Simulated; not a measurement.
# Two states of TiO

```
CELL_PARAMETERS angstrom
4.62996 2.31498 2.31498
2.31498 4.62996 2.31498
2.31498 2.31498 4.62996
ATOMIC_POSITIONS crystal
Ti 0.00000 0.00000 0.00000
Ti 0.50000 0.50000 0.50000
O 0.25000 0.25000 0.25000
O 0.75000 0.75000 0.75000
```

Method: PBE, with U_eff = 5.45 eV on Ti d (all-electron-ortho-atomic projectors); PAW, plane waves to 420 eV, 6×6×6 Γ-centred mesh, gaussian occupations (width 0.0984 eV), atoms fixed.

State A: Ti1 up, Ti2 down (collinear spin). State B: no moments (no spin polarisation).

Problem. Which state is lower, and how do they differ?

Solution. State A is lower by 735.9 meV an atom at zero smearing.

```
state  free energy (meV/atom)  largest moment in a small sphere (μB)  net moment (μB/cell)  gap on mesh (eV)  pressure (GPa)  largest force (eV/Å)
    A                     0.0                                   1.47                  0.00              1.56            -3.6                  0.00
    B                   735.9                                   0.00                  0.00              0.23            -9.4                  0.00
```

Origin: a known structure type with other elements, at an estimated volume, so it need not be a known compound. Caveats: the gap is not wide against the smearing.

Of two timed runs behind this (inputs of 4 atoms), the shorter took 39 s of wall time and the longer 69 s, on one thread (processor not recorded). The program was a development build.
